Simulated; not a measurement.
# Calculated ⁹⁷Mo nuclear quadrupole resonance for Te4Mo3 under strain

Cell: a diffraction structure from the COD, relaxed with PBE at fixed cell and then changed (z stretched by 2 %, ions relaxed).

```xyz
14
Lattice="5.0895 2.9384 3.9692 -5.0895 2.9384 3.9692 0.0000 -5.8768 3.9692" Properties=species:S:1:pos:R:3 pbc="T T T"
Te    0.0000    0.0000    3.4158
Te    0.0000    0.0000    8.4916
Te    1.3382    2.9420    6.9256
Te   -3.2170   -0.3121    6.9256
Te    1.8787   -2.6299    6.9256
Te   -1.3382   -2.9420    4.9819
Te    3.2170    0.3121    4.9819
Te   -1.8787    2.6299    4.9819
Mo    3.5456    3.0836    5.1195
Mo   -4.4432    1.5288    5.1195
Mo    0.8977   -4.6123    5.1195
Mo   -3.5456   -3.0836    6.7880
Mo    4.4432   -1.5288    6.7880
Mo   -0.8977    4.6123    6.7880
```

Atom numbers follow the list; atoms alike are taken as one site, whose name carries the number of the first.

Level of theory: DFT, PBE, plane waves and PAW, scalar-relativistic, 420 eV cutoff, Γ-centred 5×5×5 k-points, Fermi–Dirac smearing 0.05 eV.

⁹⁷Mo: I = 5/2, Q = 255.0 mb (year-2017 value). Static lattice, zero field.

Q: Predict the zero-field ⁹⁷Mo lines of each site.

A: For I = 5/2 and η = 0 the lines are 3|C_Q|/20 and twice that; η pulls their ratio below 2.

```tsv
site	atoms	V_zz (10²¹ V/m²)	C_Q (MHz)	η	line frequencies (MHz)
Mo	9, 10, 11, 12, 13, 14	3.19	19.7	0.32	3.26, 5.79
```

Q: And for 95Mo (I = 5/2, Q = -22.00 mb) on Mo?

A: C_Q scales with Q to -1.70 MHz, with lines at 0.281, 0.499 MHz.

With no gap above 0.1 eV, as in a metal, the gradients converge slowly in k; expect changes of a tenth or more on a denser mesh. Without spin–orbit coupling the gradients at and beside Te can be off by some per cent, at some sites by more.

The run behind this (14 atoms in its input) took 31 s of wall time on 4 threads of Intel Xeon 6975P-C (Granite Rapids), with a peak memory of 1.8 GiB. The command was `dft run input.yaml --threads 4 --pin off --max-ram 8192MiB --backend cpu --events-out ev --progress --plain --runs-dir out`. The host was shared, so the time is rough. The program was a development build.
